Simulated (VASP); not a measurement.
# BrCl: screened Coulomb integrals of an active space by constrained RPA

BrCl, molecule in box, 2 atoms in the cell.

| Functional | Screened Coulomb integral, mean over all pairs of target states (eV) | Bare Coulomb integral, mean over all pairs (eV) |
|---|---|---|
| LDA | 6.64 | 10.00 |
| PBE | 6.63 | 9.99 |
| r2SCAN | 7.01 | 10.03 |
| PBE0 | 7.33 | 9.96 |
| HSE06 | 7.07 | 9.97 |

Limits: bands 6 and 7 have equal energies, and equal levels are mixed arbitrarily, so single integrals with them aren't fixed; the molecule sits in a small periodic box, whose images bear on all the integrals, and no larger one was tried.

## Input of the first row

INCAR.step1:
```
SYSTEM = BrCl
ENCUT    = 350            ! plane-wave cutoff, eV
PREC     = Accurate       ! precision mode
ISMEAR   = -1             ! smearing method
SIGMA    = 0.02           ! smearing width, eV
LASPH    = .TRUE.         ! aspherical terms in the spheres
EDIFF    = 1E-7           ! SCF threshold, eV
GGA      = CA             ! functional
ALGO     = Normal         ! electronic algorithm
NELM     = 150            ! most SCF steps
LWAVE    = .TRUE.         ! write WAVECAR
LCHARG   = .FALSE.        ! write CHGCAR
```

INCAR.step2, as INCAR.step1 but for:
```
- ALGO = Normal
- NELM = 150
+ ALGO = Exact
+ NELM = 1
+ NBANDS = 127
+ LOPTICS = .TRUE.
```

INCAR.step3:
```
SYSTEM = BrCl
ENCUT    = 350            ! plane-wave cutoff, eV
PREC     = Accurate       ! precision mode
ISMEAR   = -1             ! smearing method
SIGMA    = 0.02           ! smearing width, eV
LASPH    = .TRUE.         ! aspherical terms in the spheres
GGA      = CA             ! functional
ALGO     = CRPA           ! electronic algorithm
NBANDS   = 128            ! bands
ENCUTGW  = 90             ! cutoff of the response function
PRECFOCK = Fast         
LOCALIZED_BASIS= BLOCH        
LWAVE    = .FALSE.        ! write WAVECAR
LCHARG   = .FALSE.        ! write CHGCAR
NCRPA_BANDS= 6 7 8        
NTARGET_STATES= 6 7 8         
```

KPOINTS:
```
k-points
0
Gamma
  1 1 1
```

POSCAR:
```
BrCl
1.0
    5.0000000000      0.0000000000      0.0000000000
    0.0000000000      5.0000000000      0.0000000000
    0.0000000000      0.0000000000      7.1400000000
Cl Br
1 1
Direct
    0.5000000000      0.5000000000      0.3504156100
    0.5000000000      0.5000000000      0.6495843900
```

Commands (each step's output is kept before the next begins):
```
cat potpaw_LDA.64/Cl_GW/POTCAR potpaw_LDA.64/Br_GW/POTCAR > POTCAR
cp INCAR.step1 INCAR
mpirun -np 4 vasp_std > vasp.out
cp INCAR.step2 INCAR
mpirun -np 4 vasp_std > vasp.out
cp INCAR.step3 INCAR
mpirun -np 4 vasp_std > vasp.out
```

Changes of the last row against the first:
```
(all steps)
- GGA = CA
+ GGA = PE
+ LHFCALC = True
+ HFSCREEN = 0.2
- cat potpaw_LDA.64/Cl_GW/POTCAR potpaw_LDA.64/Br_GW/POTCAR > POTCAR
+ cat potpaw_PBE.64/Cl_GW/POTCAR potpaw_PBE.64/Br_GW/POTCAR > POTCAR
```

VASP 6.6.1 took 16 s on 4 cores (Intel Xeon Platinum 8488C (Sapphire Rapids)), a shared host.
